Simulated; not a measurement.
## What a change of settings does to a run on LaCl$_{3}$

The structure comes from a relaxation in the same program, started in the ReO3 type, and has space group Pm-3m. Whether it is a known phase or the ground state wasn't checked.

First run: DFT, PBEsol, all-electron PAW with datasets made for the crystal, scalar-relativistic.

Command: `dft run input.yaml --threads 1 --pin off --max-ram 3072MiB --backend cpu --events-out ev --progress --plain --runs-dir out` The run took 32 s on 1 thread of Arm Neoverse V2, with other jobs on the host, peak memory 0.61 GiB.

```yaml
crystal:
  lattice:
    - [5.5214686315, 0.0, 0.0]
    - [0.0, 5.5214686315, 0.0]
    - [0.0, 0.0, 5.5214686315]
  atoms:
    - { symbol: La, position: [0.0, 0.0, 0.0] }
    - { symbol: Cl, position: [0.5, 0.0, 0.0] }
    - { symbol: Cl, position: [0.0, 0.5, 0.0] }
    - { symbol: Cl, position: [0.0, 0.0, 0.5] }
kpoints:
  mp_grid: { grid: [8, 8, 8] }
  band_path:
    path:
      - [0.0, 0.0, 0.0]
      - [0.0, 0.5, 0.0]
      - [0.5, 0.5, 0.0]
      - [0.0, 0.0, 0.0]
      - [0.5, 0.5, 0.5]
      - [0.0, 0.5, 0.0]
      - [0.5, 0.5, 0.5]
      - [0.5, 0.5, 0.0]
    npoints: 8
scf:
  occupations: { method: fermi_dirac, width: 0.03 }
hamiltonian:
  xc: pbesol
  pseudopotentials: { kind: all_electron, datasets: crystal }
output:
  forces: true
  stress: true
  eigenvalues: true
  efg: { contact_densities: true }
```

Result: converged; pressure 0.01 GPa; gap on the k mesh 4.35 eV; 12 SCF iterations.

Spin–orbit coupling is left out, though it moves levels of the heavy atoms by tenths of an eV or more.

The input is then changed:

```diff
@@ -10,5 +10,5 @@
     - { symbol: Cl, position: [0.0, 0.0, 0.5] }
 kpoints:
-  mp_grid: { grid: [8, 8, 8] }
+  mp_grid: { grid: [5, 5, 5] }
   band_path:
     path:
@@ -24,4 +24,5 @@
 scf:
   occupations: { method: fermi_dirac, width: 0.03 }
+  n_extra_bands: 2
 hamiltonian:
   xc: pbesol
@@ -32,3 +33,4 @@
   eigenvalues: true
   efg: { contact_densities: true }
+accuracy: medium
```

(1) What does the second run give?

Answers

(1) It converged; energy at zero smearing +0.1 meV/atom from the first run; pressure 0.01 GPa; gap on the k mesh 4.41 eV (the mesh can miss the band edges); 11 SCF iterations.
